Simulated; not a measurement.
**How far is this TiSi4Mo from the hull?**

All numbers below come from DFT PBE, scalar-relativistic, plane waves, PAW. All cells share a 420 eV cutoff and Γ-centred k meshes spaced at most about 0.3 Å⁻¹ (about 0.25 or finer for metals, 2π included). No spin polarisation.

Formation energies are uncorrected and refer to the elements' standard structures at the same level.

Temperature and zero-point effects are left out.

The competitors are the elements and 14 reference phases of this chemical system (from databases or known types, among them Si2Mo, Si2Mo3, Si3Mo5, SiMo, SiMo3, Ti3Si, Ti5Si, Ti5Si3), relaxed at the same level; other known phases may be missing.

The candidate was reached from: Ti/Mo ordered on a cell of Si2Mo.

```cif
data_structure
_symmetry_space_group_name_H-M 'P 1'
_symmetry_Int_Tables_number 1
_cell_length_a 3.2044
_cell_length_b 3.2044
_cell_length_c 8.1210
_cell_angle_alpha 90.000
_cell_angle_beta 90.000
_cell_angle_gamma 90.000
_cell_volume 83.39
loop_
_atom_site_label
_atom_site_type_symbol
_atom_site_fract_x
_atom_site_fract_y
_atom_site_fract_z
_atom_site_occupancy
Ti1 Ti 0.00000 0.00000 0.00000 1
Si1 Si 0.00000 0.00000 0.33632 1
Si2 Si 0.50000 0.50000 0.82669 1
Si3 Si 0.00000 0.00000 0.66368 1
Si4 Si 0.50000 0.50000 0.17331 1
Mo1 Mo 0.50000 0.50000 0.50000 1
```

**Question.** Is it stable, and against what?

**Answer.** Not stable. Its formation energy is -0.445 eV/atom. The lowest competing mixture at this composition is this:

| phase | space group | source | share of atoms | ΔE_f (eV/atom) |
| --- | --- | --- | --- | --- |
| Si2Mo | I4/mmm (No. 139) | COD | 0.5000 | -0.494 |
| TiSi2 | Cmcm (No. 63) | Materials Project | 0.5000 | -0.566 |

The mixture lies at -0.530 eV/atom, and the candidate lies 85 meV/atom above it. The candidate matches no cell in the subsets of the Crystallography Open Database and the Materials Project at hand. It is metastable at best. Checks: no imaginary mode on a 2×2×1 q mesh.
